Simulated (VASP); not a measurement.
# SiO2 in VASP: further runs, part 2 of 2

VASP 6.6.1.

## (3) Single point, PBEsol

This run uses another cell than the first one, of 27.99 Å³/atom, 0.489 times its volume.

Input file INCAR:

```
PREC = Accurate ; ENCUT = 520
EDIFF = 1E-6 ; ISMEAR = 0
SIGMA = 0.1 ; LREAL = F
LASPH = T ; NELM = 100
ALGO = Normal ; ISIF = 2
LWAVE = F ; LCHARG = F
LDIPOL = T ; IDIPOL = 3
DIPOL = 0.5 0.5 0.500 ; GGA = PS
NBANDS = 15
```

Input file KPOINTS:

```
regular mesh
0
Gamma
  12 12 1
```

Input file POSCAR:

```
SiO2
1.0
    2.3210010000      0.0000000000      0.0000000000
   -1.1605000000      2.0100460000      0.0000000000
    0.0000000000      0.0000000000     18.0000000000
Si O
1 2
Direct
    0.3333333300      0.6666666700      0.5000000000
    0.6666666700      0.3333333300      0.5531119100
    0.0000000000      0.0000000000      0.4468880900
```

Potentials or basis: VASP PAW PBE potentials, release 64 (Si, O).

On the command line:

```sh
> cat potpaw_PBE.64/Si/POTCAR potpaw_PBE.64/O/POTCAR > POTCAR
> mpirun -np 1 vasp_std > vasp.out
```

OUTCAR:

```text
PREC = Accurate
   ENCUT = 520
   EDIFF = 1E-6
   ISMEAR = 0
   LREAL = F
   LASPH = T
   NELM = 100
   ISIF = 2
   GGA = PS

 ion  position               nearest neighbor table
   1  0.333  0.667  0.500-   3 1.65   2 1.65   2 1.65   3 1.65   2 1.65   3 1.65
   2  0.667  0.333  0.553-   1 1.65   1 1.65   1 1.65
   3  0.000  0.000  0.447-   1 1.65   1 1.65   1 1.65

  LATTYP: Found a hexagonal cell.
 ALAT       =     2.3210010000
 C/A-ratio  =     7.7552745561

  Lattice vectors:

 A1 = (   2.3210010000,   0.0000000000,   0.0000000000)
 A2 = (  -1.1605000000,   2.0100460000,   0.0000000000)
 A3 = (   0.0000000000,   0.0000000000,  18.0000000000)

Analysis of symmetry for initial positions (statically):
=====================================================================
 Subroutine PRICEL returns:
 Original cell was already a primitive cell.

 Routine SETGRP: Setting up the symmetry group for a
 hexagonal supercell.

 Subroutine GETGRP returns: Found 12 space group operations
 (whereof  6 operations were pure point group operations)
 out of a pool of 24 trial point group operations.

The static configuration has the point symmetry C_3v.
 The point group associated with its full space group is D_3d.

Analysis of symmetry for dynamics (positions and initial velocities):
=====================================================================
 Subroutine PRICEL returns:
 Original cell was already a primitive cell.

 Routine SETGRP: Setting up the symmetry group for a
 hexagonal supercell.

 Subroutine GETGRP returns: Found 12 space group operations
 (whereof  6 operations were pure point group operations)
 out of a pool of 24 trial point group operations.

The dynamic configuration has the point symmetry C_3v.
 The point group associated with its full space group is D_3d.

 Subroutine INISYM returns: Found 12 space group operations
 (whereof  6 operations are pure point group operations),
 and found     1 'primitive' translations

[... 128 lines left out ...]

 number of electron      16.0000003 magnetization

 dipolmoment           0.000000      0.000000     -0.000000 electrons x Angstroem

 Free energy of the ion-electron system (eV)
  ---------------------------------------------------
  ext. energy  EPLUGINS =         0.00000000
  ---------------------------------------------------
  free energy    TOTEN  =       -21.00698574 eV

  energy without entropy =      -21.00698574  energy(sigma->0) =      -21.00698574

 E-fermi :  -4.3431     XC(G=0):  -3.5898

 val. band max:       -4.8339176423   @ k =   0.0000   0.0000   0.0000
 cond. band min:       3.6721153694   @ k =   0.0000   0.0000   0.0000
 fundamental gap:      8.5060330117
 Fermi energy:        -4.3430617658

 k-point     1 :       0.0000    0.0000    0.0000
  band No.  band energies     occupation
      1     -29.4556      2.00000
      2     -24.8395      2.00000
      3     -11.7320      2.00000
      4      -6.8531      2.00000
      5      -6.2577      2.00000
      6      -6.2577      2.00000
      7      -4.8339      2.00000
      8      -4.8339      2.00000
      9       3.6721      0.00000
     10       3.9928      0.00000
     11       4.5492      0.00000
     12       5.8166      0.00000
     13       6.5691      0.00000
     14       7.6266      0.00000
[... 311 lines left out ...]
      2     -23.6437      2.00000
      3     -13.3788      2.00000
      4     -12.2774      2.00000
      5     -12.2774      2.00000
      6     -10.5056      2.00000
      7      -6.4828      2.00000
      8      -6.4828      2.00000
      9       9.0853      0.00000
     10       9.1375      0.00000
     11       9.1375      0.00000
     12      13.6042      0.00000
     13      14.2920      0.00000
     14      14.2920      0.00000
     15      14.3278      0.00000

------------------------ aborting loop because EDIFF is reached ----------------------------------------

 vacuum level on the upper side and lower side of the slab       (xc-potential included)        -0.141        -0.141

  FORCE on cell =-STRESS in cart. coord.  units (eV):
  Direction    XX          YY          ZZ          XY          YZ          ZX
  --------------------------------------------------------------------------------------
  -------------------------------------------------------------------------------------
  Total       23.0560283     23.0560322      4.9766359      0.0000057      0.0000000      0.0000000
  in kB      439.8871237    439.8871989     94.9494869      0.0001094      0.0000000      0.0000000
  external PRESSURE =     324.9079365 kB  Pullay stress =       0.0000000 kB

 VOLUME and BASIS-vectors are now :
 -----------------------------------------------------------------------------
  energy-cutoff  :      520.00
  volume of cell :       83.98
      direct lattice vectors                 reciprocal lattice vectors
     2.321001000  0.000000000  0.000000000     0.430848586  0.248750419  0.000000000
    -1.160500000  2.010046000  0.000000000     0.000000000  0.497501052  0.000000000
     0.000000000  0.000000000 18.000000000     0.000000000  0.000000000  0.055555556

 POSITION                                       TOTAL-FORCE (eV/Angst)
 -----------------------------------------------------------------------------------
      0.00000      1.34003      9.00000        -0.000000      0.000000      0.000000
      1.16050      0.67002      9.95601        -0.000000      0.000000      2.638178
      0.00000      0.00000      8.04399         0.000000     -0.000000     -2.638178
 -----------------------------------------------------------------------------------
    total drift:                               -0.000016      0.000009      0.000002

  FREE ENERGIE OF THE ION-ELECTRON SYSTEM (eV)
  ---------------------------------------------------
  free  energy   TOTEN  =       -21.0069857438 eV

  energy  without entropy=      -21.0069857438  energy(sigma->0) =      -21.00698574

 vacuum level on the upper side and lower side of the slab         4.002         4.002
```

Run time: 46 s. Hardware: 1 thread of Intel Xeon Platinum 8259CL at 2.50GHz (Skylake/Cascade Lake), shared host; peak memory 0.2 GiB.

Results:

```yaml
Free_energy: -21.0070 eV
Largest_force: 2.638 eV/Å
Band_gap_on_the_k_mesh: 8.51 eV, direct
```

Forces on the atoms (eV/Å):
```
Si   0.000  0.000  0.000
O    0.000  0.000  2.638
O    0.000  0.000 -2.638
```

Caveat: the PAW data sets were made with another functional, which shifts forces and pressure a little. PBEsol gaps usually lie below the measured ones, often by a third to a half.
